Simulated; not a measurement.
# rocksalt-structured AcAs

Computed with an electronic-structure code (plane waves, PAW, 600 eV cutoff): PBE, scalar-relativistic, no spin polarisation, Γ-centred 10×10×10 mesh, 0.05 eV Gaussian smearing. The datasets are the program's generated set soft_2.

```
Ac As
1.0
     0.00000    3.21854    3.21854
     3.21854    0.00000    3.21854
     3.21854    3.21854    0.00000
Ac As
1 1
Direct
  0.50000 0.50000 0.50000
  0.00000 0.00000 0.00000
```

This is a trial structure made by placing the elements on a prototype's sites, so it needn't be the stable form.

The geometry was relaxed with PBE and stays fixed; the gap of the first row includes a band path, the others are on their meshes. A negative pressure means that the level wants a smaller cell.

```json
{"level": "PBE", "k-mesh": "10×10×10", "gap (eV)": "0.01", "P (GPa)": "0.0", "f electrons (Löwdin)": "0.40", "rough cost (core-min)": "–"}
```

(1) One more run on this cell gave a gap of 0.34 eV, a pressure of 0.2 GPa. Which level was it?
A. PBE with spin–orbit coupling (10×10×10)
B. r²SCAN (10×10×10)
C. LDA (10×10×10)
D. PBEsol (10×10×10)

(2) One more run on this cell gave a gap of zero (metallic), a pressure of -0.2 GPa. Which level was it?
A. LDA (10×10×10)
B. r²SCAN (10×10×10)
C. PBE with spin–orbit coupling (10×10×10)
D. PBEsol (10×10×10)

Answers:

(1) B.

(2) C.

The levels offered and not asked for:
```
 level    k-mesh  gap (eV)  P (GPa)  f electrons (Löwdin)  rough cost (core-min)
PBEsol  10×10×10     metal     -2.3                  0.40                   0.18
   LDA  10×10×10     metal     -3.7                  0.40                   0.16
```

**Why the levels differ.**

To first order a pressure P at this geometry moves the equilibrium volume by ΔV/V ≈ P/B0, with B0 = 60 GPa from PBE's equation of state: PBE with spin–orbit coupling −0.24/59.8 = −0.4 %, about 33.2 Å³/atom; PBEsol −2.34/59.8 = −3.9 %, about 32.0 Å³/atom; LDA −3.65/59.8 = −6.1 %, about 31.3 Å³/atom (from 33.34). These are estimates, not relaxations, and those over 6 % overshoot where the cell shrinks, since it stiffens.

The pressures rise from LDA over PBEsol to PBE. The gradient terms favour an uneven density and so weaken the binding; PBEsol's are smaller than PBE's, and LDA has none.

Gaps under 0.15 eV aren't resolved from a metal at this smearing.

Pressures are a third of the stress tensor's trace; costs are rough, on shared cores.
